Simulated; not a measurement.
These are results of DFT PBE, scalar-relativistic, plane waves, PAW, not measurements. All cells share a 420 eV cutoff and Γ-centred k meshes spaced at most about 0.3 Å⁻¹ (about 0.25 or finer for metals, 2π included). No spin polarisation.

Each guess is relaxed in cell and atoms at zero pressure, on a coarse mesh first where it starts far from rest and then on a converged one. The steps can't lower the symmetry of the start, but it can rise. Energies are static (0 K, no zero-point motion).

Two unrelaxed guesses for InSbSeS2:

A.

```xyz
5
Lattice="4.5871 0.0000 0.0000 -2.2936 3.9726 0.0000 0.0000 0.0000 7.3680" Properties=species:S:1:pos:R:3 pbc="T T T"
In    0.0000    2.6484    7.2668
Sb    2.2936    1.3242    4.7005
Se    0.0000    0.0000    2.7663
S     2.2936    1.3242    1.8412
S     0.0000    0.0000    5.5292
```

B.

```xyz
5
Lattice="4.8733 0.0000 0.0000 0.0000 4.9242 0.0000 0.0000 0.0000 4.8976" Properties=species:S:1:pos:R:3 pbc="T T T"
In    2.4366    2.4621    2.5042
Sb    0.0000    0.0000    0.0218
Se    2.4366    0.0000    2.3564
S     0.0000    2.4621    2.4725
S     2.4366    2.4621    4.8890
```

Question: Where do they end, and which end is lower?

Answer: A ends lower, by 163 meV/atom. A: P3m1 at 26.9 Å³/atom → P3m1 at 26.5 Å³/atom; B: Pmm2 at 23.5 Å³/atom → Pmm2 at 28.0 Å³/atom. Counting S or Se atoms around In and Sb (for each partner element, those within 1.25 times its shortest distance or 1.15 times the sum of covalent radii, where it is the nearest in units of that sum or under 1.3; a plus sign parts groups by distance over the sum of covalent radii), the end of A has In 6, Sb 3+3 and the end of B has In 5, Sb 4. End of A. Conventional cell: a = 3.872 Å, c = 10.188 Å. In has 3 S at 2.56 Å and 3 S at 2.82 Å; Sb has 3 Se at 2.80 Å and 3 S at 2.99 Å; Se is surrounded by 3 Sb at 2.80 Å; S on its first site is surrounded by 3 In at 2.56 Å; 1 more site not described. End of B. Conventional cell: a = 4.306 Å, b = 5.153 Å, c = 6.302 Å. In has 1 S at 2.38 Å, 2 S at 2.62 Å and 2 Se at 2.75 Å; Sb is surrounded by 2 Se at 2.75 Å and 2 S at 2.83 Å; Se has 2 Sb at 2.75 Å, 2 In at 2.75 Å and 4 S at 3.40 Å; S on its first site is surrounded by 2 In at 2.62 Å, 2 Sb at 2.83 Å, 2 S at 3.25 Å and 4 Se at 3.40 Å; 1 more site not described.

Ends held by symmetry can be saddle points. No dispersion correction is applied, so the spacing and binding between layers, chains or molecules are poorly described (P3m1, Pmm2), and this can change margins and order among such cells. Spin–orbit coupling, which can matter for Sb, is left out.
